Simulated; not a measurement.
# GaP: a single-point run

The task is a single-point run on GaP. The structure is shown as the input types it. The cell is built on a prototype (CsCl type) and needn't be the phase found in nature.

Computed with an electronic-structure code (density functional or hybrid calculation with the settings of its input, plane waves (as first typed), unless a step's input says otherwise).

8 further runs of the same task are left out: 6 for a known fault of the program, 1 that didn't finish, 1 set aside as unsound or not needed. Runs told in other sessions of the task aren't counted.

**1. The system as given**

It takes space group Pm-3m (No. 221, cubic). Conventional cell: a = 3.186 Å, b = 3.186 Å, c = 3.186 Å, α = 90.00°, β = 90.00°, γ = 90.00°. Ga (site symmetry m-3m) is surrounded by 8 P at 2.76 Å. P (site symmetry m-3m) has 8 Ga at 2.76 Å in its first shell of neighbours.

Structure file:

```cif
data_structure
_symmetry_space_group_name_H-M 'Pm-3m'
_symmetry_Int_Tables_number 221
_cell_length_a 3.1864
_cell_length_b 3.1864
_cell_length_c 3.1864
_cell_angle_alpha 90.000
_cell_angle_beta 90.000
_cell_angle_gamma 90.000
_cell_volume 32.35
loop_
_atom_site_label
_atom_site_type_symbol
_atom_site_symmetry_multiplicity
_atom_site_Wyckoff_symbol
_atom_site_fract_x
_atom_site_fract_y
_atom_site_fract_z
_atom_site_occupancy
Ga1 Ga 1 a 0.00000 0.00000 0.00000 1
P1 P 1 b 0.50000 0.50000 0.50000 1
```

**2. The run**

Input file input.yaml:

```yaml
crystal:
  lattice:
    - [3.186435077, 0.0, 0.0]
    - [0.0, 3.186435077, 0.0]
    - [0.0, 0.0, 3.186435077]
  atoms:
    - { symbol: Ga, position: [0.0, 0.0, 0.0] }
    - { symbol: P, position: [0.5, 0.5, 0.5] }
kpoints:
  mp_grid: { grid: [6, 6, 6] }
hamiltonian:
  xc: pbesol
scf:
  occupations: { method: fermi_dirac, width: 0.02 }
  n_extra_bands: 4
  convergence: { dr2_threshold: 0.01 }
  max_iter: 73
output:
  forces: true
  stress: true
  eigenvalues: true
```

Command:

```sh
dft run input.yaml --threads 4 --pin off --max-ram 3686MiB --backend cpu --events-out ev --progress --plain --runs-dir out
```

What happens when this is run?

The program finished normally, with warnings (force scf threshold loose, stress scf threshold loose). Its log warns: «scf.convergence.dr2_threshold = 1e-2 eV is looser than this run's default, which is 1e-7 eV or tighter. The error in the forces grows as the threshold's square root ...»

The threshold asked is loose, but the program put off the close and ended at dr2 = 5.7e-8, so little accuracy was lost here.

To check: delete scf.convergence.dr2_threshold (the default then holds).

Cost: of two timed runs behind this (inputs of 2 atoms), the shorter took 0.71 s of wall time and the longer 0.74 s, on 4 threads of Arm Neoverse N1. For example: PBEsol single point, 0.74 s. The hosts were shared, so the times are rough. The program was a development build.
